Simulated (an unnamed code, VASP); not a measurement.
Given: the input of a run of VASP 6.6.1 on CuO.

File INCAR:

```
PREC = Accurate
ENCUT = 600
EDIFF = 1E-6
ISMEAR = -1
SIGMA = 0.05
LREAL = F
LASPH = T
NELM = 80
ALGO = Normal
ISIF = 3
LWAVE = F
LCHARG = F
GGA = PE
IBRION = 2
NSW = 80
EDIFFG = -0.01
```

File KPOINTS:

```
regular mesh
0
Gamma
  9 9 8
```

POSCAR

```
CuO
1.0
    2.8363251100      0.0000000000      0.0000000000
   -1.4181625500      2.4563296000      0.0000000000
    0.0000000000      0.0000000000      2.7681127800
Cu O
1 1
Direct
    0.0000000000      0.0000000000      0.0000000000
    0.6666666667      0.3333333333      0.5000000000
```

Potentials or basis: VASP PAW PBE potentials, release 64 (Cu, O).

Command:

```console
$ cat potpaw_PBE.64/Cu/POTCAR potpaw_PBE.64/O/POTCAR > POTCAR
$ mpirun -np 1 vasp_std > vasp.out
```

Q: Translate it to the unnamed code. Potentials there: all-electron LAPW, scalar-relativistic.

A: As run (the cutoff follows the program's own potentials):

File input.yaml:

```yaml
crystal:
  lattice:
    - [2.83632511, 0.0, 0.0]
    - [-1.41816255, 2.4563296, 0.0]
    - [0.0, 0.0, 2.76811278]
  atoms:
    - { symbol: Cu, position: [0.0, 0.0, 0.0] }
    - { symbol: O, position: [0.6666666667, 0.3333333333, 0.5] }
kpoints:
  mp_grid: { grid: [9, 9, 8] }
scf:
  occupations: { method: fermi_dirac, width: 0.05 }
hamiltonian:
  xc: pbe
  pseudopotentials: { kind: all_electron, lapw: { basis_error: 0.002 } }
output:
  forces: true
  stress: true
relax:
  f_tol: 0.01
  max_steps: 60
  cell: {}
```

Potentials or basis: all-electron LAPW, scalar-relativistic.

Command:

```sh
$ dft run input.yaml --threads 1 --pin off --max-ram 3072MiB --backend cpu --events-out ev --progress --plain --runs-dir out
```

Both were run:

|  | VASP | unnamed code | unnamed code less VASP |
| --- | --- | --- | --- |
| relaxed volume (Å³/atom) | 9.69 | 9.68 | -0.009 |
| relaxed cell length with the largest relative difference (Å) | 2.885 | 2.884 | -0.0012 |
| energy change over the relaxation (meV/atom) | -10 | -10 | +0.1 |

The unnamed code ran all-electron here, so the differences hold the error of VASP's frozen core and of both bases.

Caveats: the run has no spin polarisation; an odd number of electrons without spin polarisation forces a metal (VASP); a magnetic or distorted state may lie lower (VASP); the k mesh is thin for a metal, which can move the energy by tens of meV per atom (unnamed code).

How long it took:

- unnamed code: 41 s of wall time on 1 thread of an Arm Neoverse V2, started by `dft run input.yaml --threads 1 --pin off --max-ram 3072MiB --backend cpu --events-out ev --progress --plain --runs-dir out`.

Each run was timed once on a host shared with other jobs, which can slow it. The unnamed code's time covers its whole relaxation, of 5 steps. The unnamed code was a development build. These times show the scale of the cost.
